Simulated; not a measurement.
Theory: DFT PBE, scalar-relativistic, plane waves, PAW. All cells share a 420 eV cutoff and Γ-centred k meshes spaced at most about 0.3 Å⁻¹ (about 0.25 or finer for metals, 2π included). No spin polarisation in the final relaxations.

All energies are static (0 K, no zero-point motion).

Two forms of CdSe were relaxed alike.

A.

Space group P6_422 (No. 181). a = 4.289 Å, b = 4.289 Å, c = 9.938 Å, α = 90.00°, β = 90.00°, γ = 120.00°
```json
{"atom": "Cd", "site": "3c", "symmetry": "222", "x": "0.0000", "y": "0.5000", "z": "0.3333"}
{"atom": "Se", "site": "3d", "symmetry": "222", "x": "0.5000", "y": "0.5000", "z": "0.1667"}
```

B.

Space group I-43m (No. 217). a = 8.459 Å, b = 8.459 Å, c = 8.459 Å, α = 90.00°, β = 90.00°, γ = 90.00°
```json
{"atom": "Cd", "site": "8c", "symmetry": ".3m", "x": "0.8404", "y": "0.1596", "z": "0.1596"}
{"atom": "Se", "site": "8c", "symmetry": ".3m", "x": "0.3366", "y": "0.6634", "z": "0.3366"}
```

Question: Which form is favoured at zero pressure, and by what margin per atom?

Answer: A is lower, by 8 meV/atom. A has space group P6_422 (No. 181), 26.4 Å³/atom and no gap on its mesh; B has space group I-43m (No. 217), 37.8 Å³/atom and a gap of 0.91 eV. The denser one is the lower, and pressure would at first widen the difference. In A, Cd has 4 Se at 2.71 Å; Se is surrounded by 4 Cd at 2.71 Å. In B, Cd has 4 Se at 2.59–2.73 Å; around Se lie 4 Cd at 2.59–2.73 Å. Both come from invented guesses. The part of the Crystallography Open Database at hand lists CdSe in space group No. 186, which no cell shown has.

Kohn–Sham gaps at this level usually fall short of measured ones. The zero gap of P6_422 may come from the functional, which often closes small gaps. With atoms moved at random, I-43m came back. Other cells relaxed within their symmetry can be saddle points.

Cost: of two of the runs behind this (PBE cell relaxation; inputs of 6 to 8 atoms), the shorter needed 3 min of wall time and the longer 3.1 min, on one thread of Arm Neoverse V1 or Arm Neoverse V2. Launch command: `dft run input.yaml --threads 1 --pin off --max-ram 2560MiB --backend cpu --events-out ev --progress --plain --runs-dir out`. The hosts were shared, so the times are rough. The program was a development build.
